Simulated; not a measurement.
Suppose AlCu6 takes space group Fm-3m (No. 225), with Al on 4b; Cu on 24d.

Theory: DFT PBE, scalar-relativistic, plane waves, PAW. Cutoff 420 eV, Γ-centred mesh, Gaussian smearing, no spin polarisation.

Formation energies are uncorrected and refer to the elements' standard structures at the same level.

Q: Predict the relaxed structure.

A:

Space group Fm-3m (No. 225). a = 7.221 Å, b = 7.221 Å, c = 7.221 Å, α = 90.00°, β = 90.00°, γ = 90.00°
```csv
atom,site,symmetry,x,y,z
Al,4b,m-3m,0.5000,0.0000,0.0000
Cu,24d,m.mm,0.0000,0.7500,0.7500
```

Al is surrounded by 12 Cu at 2.55 Å; Cu is surrounded by 2 Al at 2.55 Å and 8 Cu at 2.55 Å.

Q: And its energy and gap?

A: The formation energy is +0.01 eV/atom and the gap on the 8×8×8 mesh of the 7-atom cell is 0 eV (a metal). The formation energy is too near zero to say whether this cell lies below the elements.

The last run used Gaussian smearing of 0.10 eV. The k mesh leaves some 4 meV/atom of noise in the energy of each metallic cell. A structure relaxed within its symmetry needn't be a true minimum. Another cell of the same search, in P6_3/m, lies 117 meV/atom lower, so this cell isn't the stable form at this level.

Run times: 3 of the runs behind this (PBE cell relaxation; inputs of 7 to 14 atoms) took 6.5 s to 2.2 min of wall time each, on one thread of Intel Xeon 6975P-C (Granite Rapids). Launch command: `dft run input.yaml --threads 1 --pin off --max-ram 2560MiB --backend cpu --events-out ev --progress --plain --runs-dir out`. The hosts were shared, and the program was a development build.
